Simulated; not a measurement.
Theory: DFT PBE, scalar-relativistic, plane waves, PAW. All cells share a 420 eV cutoff and Γ-centred k meshes spaced at most about 0.3 Å⁻¹ (about 0.25 or finer for metals, 2π included). No spin polarisation.

Each guess is relaxed in cell and atoms at zero pressure, on a coarse mesh first where it starts far from rest and then on a converged one. The steps can't lower the symmetry of the start, but it can rise. Energies are static (0 K, no zero-point motion).

Two unrelaxed guesses for Sc₃Cu₂:

A.

```xyz
5
Lattice="1.7516 1.0113 7.8868 -1.7516 1.0113 7.8868 0.0000 -2.0226 7.8868" Properties=species:S:1:pos:R:3 pbc="T T T"
Sc    0.0000    0.0000    5.0749
Sc    0.0000    0.0000   18.5854
Sc    0.0000    0.0000    0.0000
Cu    0.0000    0.0000   14.1794
Cu    0.0000    0.0000    9.4809
```

B.

```xyz
5
Lattice="4.2907 0.0000 0.0000 -2.1453 3.7158 0.0000 0.0000 0.0000 5.2688" Properties=species:S:1:pos:R:3 pbc="T T T"
Sc    0.0000    0.0000    0.0000
Sc    0.0000    2.4772    3.3980
Sc    2.1454    1.2386    1.8708
Cu    0.0000    2.4772    0.8265
Cu    2.1454    1.2386    4.4423
```

**Question.** Do they relax into the same structure? If not, which is lower?

**Answer.** No. B ends lower, by 153 meV/atom. A: R-3m at 16.8 Å³/atom → R-3m at 20.3 Å³/atom; B: P-3m1 at 16.8 Å³/atom → P-3m1 at 19.9 Å³/atom. Counting all near atoms (those within 1.25 times the shortest distance at each site; a plus sign parts nearer from farther groups; a slash parts the counts of unlike sites), the end of A has Sc 3+9/6+6, Cu 6+6 and the end of B has Sc 11/6+6, Cu 11. End of A. Conventional cell: a = 3.339 Å, c = 31.571 Å. Sc on a site of symmetry 3m is surrounded by 3 Cu at 2.73 Å and 9 Sc at 3.34–3.36 Å; Sc on a site of symmetry -3m is surrounded by 6 Cu at 2.74 Å and 6 Sc at 3.34 Å; Cu has 6 Sc at 2.73–2.74 Å and 6 Cu at 3.34 Å. End of B. Conventional cell: a = 4.533 Å, c = 5.591 Å. Around Sc on a site of symmetry -3m lie 6 Cu at 2.74 Å and 6 Sc at 3.24 Å; Sc on a site of symmetry 3m has 5 Cu at 2.71–2.88 Å and 6 Sc at 3.16–3.24 Å; Cu is surrounded by 8 Sc at 2.71–2.88 Å and 3 Cu at 3.07 Å.

Ends held by symmetry can be saddle points.
